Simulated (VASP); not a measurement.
# CdS: convergence, band structure

CdS, F-43m (no. 216), 2 atoms in the cell. R2SCAN; PAW potentials Cd, S (PBE set). VASP 6.6.1.

Wanted: band energies at the path's corners within 0.1 eV; smallest gap over path and mesh within 0.05 eV.

What the run is for: bands; Route: KPOINTS_OPT.

Caution: the series after EDIFF ran at its loose choice, so their scatter is partly unfinished convergence.

Band energies at the path's corners: the two highest filled and two next bands alone, counted from the valence top.

POSCAR:
```
CdS
1.0
    0.0000000000      2.9165000000      2.9165000000
    2.9165000000      0.0000000000      2.9165000000
    2.9165000000      2.9165000000      0.0000000000
Cd S
1 1
Direct
    0.0000000000      0.0000000000      0.0000000000
    0.7500000000      0.7500000000      0.7500000000
```

The series start from Plane-wave cutoff (eV): 320; k-point mesh: 5 × 5 × 5; Electronic threshold (eV): 1e-6; Precision mode (PREC): Accurate; Bands in all (NBANDS): 21; Aspherical gradient terms in the spheres (LASPH): yes. Each series keeps the choices made before it, and each single choice may use up half of a tolerance.

## Plane-wave cutoff (eV)

| Plane-wave cutoff (eV) | Band energies at the path's corners, largest deviation (eV) | Smallest gap over path and mesh (eV) | Time (s) |
|---|---|---|---|
| 220 | 0.05 | 1.573 | 34 |
| 280 | 0.01 | 1.581 | 32 |
| 320 | 0.01 | 1.582 | 32 |
| 360 | 0.00 | 1.585 | 75 |
| 440 | 0.00 | 1.589 | 94 |
| 550 (reference) | 0.00 | 1.590 | 86 |

Chosen: 220, the loosest value from which every tighter one stays within half of the tolerance.

## k-point mesh

| k-point mesh | Band energies at the path's corners, largest deviation (eV) | Smallest gap over path and mesh (eV) |
|---|---|---|
| 2 × 2 × 2 | 0.24 | 1.414 |
| 3 × 3 × 3 | 0.06 | 1.539 |
| 4 × 4 × 4 | 0.02 | 1.566 |
| 5 × 5 × 5 | 0.00 | 1.573 |
| 7 × 7 × 7 | 0.00 | 1.575 |
| 8 × 8 × 8 (reference) | 0.00 | 1.576 |

Chosen: 4 × 4 × 4.

## Electronic threshold (eV)

| Electronic threshold (eV) | Band energies at the path's corners, largest deviation (eV) | Smallest gap over path and mesh (eV) |
|---|---|---|
| 0.001 | 0.00 | 1.567 |
| 0.0001 | 0.00 | 1.565 |
| 1e-5 | 0.00 | 1.565 |
| 1e-6 | 0.00 | 1.566 |
| 1e-7 (reference) | 0.00 | 1.566 |

Chosen: 0.001.

## Precision mode (PREC)

| Precision mode (PREC) | Band energies at the path's corners, largest deviation (eV) | Smallest gap over path and mesh (eV) | Time (s) |
|---|---|---|---|
| Normal | 0.02 | 1.552 | 5.8 |
| Accurate (reference) | 0.00 | 1.567 | 13 |

Chosen: Normal.

## Bands in all (NBANDS)

| Bands in all (NBANDS) | Band energies at the path's corners, largest deviation (eV) | Smallest gap over path and mesh (eV) | Time (s) |
|---|---|---|---|
| 11 | 0.03 | 1.545 | 4.5 |
| 12 | 0.00 | 1.550 | 5.0 |
| 13 | 0.02 | 1.551 | 4.9 |
| 15 | 0.02 | 1.549 | 5.2 |
| 21 | 0.01 | 1.552 | 5.8 |
| 31 (reference) | 0.00 | 1.566 | 8.3 |

Chosen: 11.

## Aspherical gradient terms in the spheres (LASPH)

| Aspherical gradient terms in the spheres (LASPH) | Band energies at the path's corners, largest deviation (eV) | Smallest gap over path and mesh (eV) | Time (s) |
|---|---|---|---|
| yes | 0.00 | 1.545 | 4.5 |
| no | 0.01 | 1.541 | 2.3 |

Chosen: yes; no would be accurate enough too and is faster here.

## All choices together

| Input | Band energies at the path's corners, largest deviation (eV) | Smallest gap over path and mesh (eV) | Time (s) |
|---|---|---|---|
| the program's defaults (naive) | 0.02 | 1.567 | 22 |
| chosen settings | 0.05 | 1.545 | 4.5 |
| reference settings throughout | 0.00 | 1.593 | 301 |

The tolerance is met.

## The input

INCAR:
```
SYSTEM = CdS
METAGGA = R2SCAN
ISMEAR = 0
SIGMA = 0.03
LWAVE = .False.
LCHARG = .False.
NBANDS = 11
PREC = Normal
LASPH = .True.
LREAL = .False.
ALGO = Normal
EDIFF = 0.001
NELM = 120
GGA_COMPAT = .False.
ENCUT = 220
EFERMI = MIDGAP
LMIXTAU = .True.
```

KPOINTS:
```
Automatic mesh
0
Gamma
  4 4 4
  0 0 0
```

KPOINTS_OPT:
```
path GXWKGLUWLK,UX
5
line-mode
reciprocal
 0.0000000000  0.0000000000  0.0000000000  G
 0.5000000000  0.0000000000  0.5000000000  X

 0.5000000000  0.0000000000  0.5000000000  X
 0.5000000000  0.2500000000  0.7500000000  W

 0.5000000000  0.2500000000  0.7500000000  W
 0.3750000000  0.3750000000  0.7500000000  K

 0.3750000000  0.3750000000  0.7500000000  K
 0.0000000000  0.0000000000  0.0000000000  G

 0.0000000000  0.0000000000  0.0000000000  G
 0.5000000000  0.5000000000  0.5000000000  L

 0.5000000000  0.5000000000  0.5000000000  L
 0.6250000000  0.2500000000  0.6250000000  U

 0.6250000000  0.2500000000  0.6250000000  U
 0.5000000000  0.2500000000  0.7500000000  W

 0.5000000000  0.2500000000  0.7500000000  W
 0.5000000000  0.5000000000  0.5000000000  L

 0.5000000000  0.5000000000  0.5000000000  L
 0.3750000000  0.3750000000  0.7500000000  K

 0.6250000000  0.2500000000  0.6250000000  U
 0.5000000000  0.0000000000  0.5000000000  X
```

Commands:
```
cat potpaw_PBE.64/Cd/POTCAR potpaw_PBE.64/S/POTCAR > POTCAR
mpirun -np 1 vasp_std > vasp.out
```

The naive input happens to agree within the tolerance here, in 22 s.

Limits: r2SCAN gaps are mostly well below measured ones; 5 points a segment give these numbers, but are too few to draw the bands.

The chosen input took VASP 6.6.1 4.5 s on 1 core (Intel Xeon 6975P-C (Granite Rapids)), a shared host.

## An input that fails: too few bands

VASP's message: The number of bands is not sufficient to hold all electrons. I am sorry, but this calculation does not make sense. If you want to calculate only selected states, you need to set either EFERMI or EREF. EREF specifies around which energy states are supposed to be calculated. I found NBANDS = 8, NELECT = ….

Changes against the starting input:
```
- NBANDS = 21
- NELM = 120
+ NBANDS = 8
+ NELM = 77
```
